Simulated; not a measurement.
The calculation used an electronic-structure code, DFT PBE, scalar-relativistic, plane waves, PAW. The final run on the 5-atom cell used 420 eV, a Γ-centred 9×9×6 mesh, 0.10 eV smearing and collinear spin.

Formation energies are uncorrected and count from the elements' standard states at the same level.

Problem. Suggest a trial structure for a hexagonal metal that holds Gd and 1 more element, with a formation energy near −0.49 eV/atom, about 25 Å³ per atom and a net moment near 2.9 μB per atom, in a cell of 5 atoms. Its symmetry should be P6/mmm (No. 191).

Solution. Gd₂O₃, space group P6/mmm (No. 191). Around Gd on its first site lie 6 O at 2.25 Å and 2 Gd at 3.54 Å; Gd on its second site is surrounded by 2 Gd at 3.54 Å; O has 2 Gd at 2.25 Å and 4 O at 2.25 Å.

```
Gd O
1.0
     4.50693    0.00000    0.00000
    -2.25346    3.90311    0.00000
     0.00000    0.00000    7.07790
Gd O
2 3
Direct
  0.00000 0.00000 0.50000
  0.00000 0.00000 0.00000
  0.50000 0.00000 0.50000
  0.00000 0.50000 0.50000
  0.50000 0.50000 0.50000
```

- Volume per atom: 24.90 Å³
- Density: 4.83 g/cm³
- Energy over the elements: −0.49 eV/atom
- Gap on the 9×9×6 mesh of the 5-atom cell: 0 eV (a metal)
- Net moment per atom: 2.88 μB
- Moment by site: Gd 6.7, 7.1 μB

The cell was found from a structure generator's guess, not taken from experiment. Other answers may fit too; this one was computed.

In such compounds of Gd a zero gap at this level may well be an artefact, since no Hubbard U is applied. The magnetic state reached may not be the lowest. A structure relaxed within its symmetry needn't be a true minimum. Site moments count only spheres around the atoms; the net moment includes the space between them.

Wall-clock times with 5 atoms in the input, where recorded: PBE single point, 28 s; PBE cell relaxation (2 runs), 3.3 to 5.9 min each. They ran on one thread of Intel Xeon Platinum 8488C (Sapphire Rapids). Launch command: `dft run input.yaml --threads 1 --pin off --max-ram 2560MiB --backend cpu --events-out ev --progress --plain --runs-dir out`. Each time covers all that its run computed. The hosts were shared with other jobs. The program was a development build.
